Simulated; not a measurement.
## Calculated N-14 nuclear quadrupole resonance for NbN

Cell: a structure deposited in the COD, its atoms then relaxed with PBE in this cell.

```
CELL_PARAMETERS angstrom
2.96700 0.00000 0.00000
-1.48350 2.56950 0.00000
0.00000 0.00000 5.53800
ATOMIC_POSITIONS crystal
Nb 0.33333 0.66667 0.25000
Nb 0.66667 0.33333 0.75000
N 0.00000 0.00000 0.00000
N 0.00000 0.00000 0.50000
```

Sites (sets of like atoms) are named by element and the number of their first atom in this list.

The numbers come from a DFT calculation (r2SCAN, plane waves and PAW, scalar-relativistic, collinear spin, 500 eV cutoff, Γ-centred 18×18×9 k-points, Fermi–Dirac smearing 0.05 eV). Start moments as typed (μB): 2 on each Nb, none on the rest.

N-14: I = 1, Q = 20.44 mb (year-2017 value). Static lattice, zero field.

Problem. At which frequencies do the N-14 NQR lines lie?

Solution. For I = 1 the lines are ν± = (3/4)|C_Q|(1 ± η/3) and ν₀ = |C_Q|η/2.

```json
{"site": "N", "atoms": "3, 4", "V_zz (10²¹ V/m²)": "-0.86", "C_Q (MHz)": "-0.427", "η": "0.00", "line frequencies (MHz)": "0.321"}
```

An axis of threefold or higher order runs through N, so V_zz lies along it and η is zero.

At this cell the principal stresses reach 5 GPa in size with r2SCAN, which can matter for small gradients. The program didn't check the stability of this electronic state in full, so a lower one may lie near. With no gap above 0.1 eV, as in a metal, the gradients can converge slowly in k. Without spin–orbit coupling (the program notes it for Nb) the gradients can shift by some per cent, and by up to a factor of two, as the program warns. The start moments die out, and the run ends without spin.

Time and hardware: the run behind this (4 atoms in its input) took 39 s of wall time on one thread of AMD EPYC 9R14 (Zen 4), with a peak memory of 0.79 GiB. Launch command: `dft run input.yaml --threads 1 --pin off --max-ram 3072MiB --backend cpu --events-out ev --progress --plain --runs-dir out`. The host was shared, so the time is rough. The program was a development build.
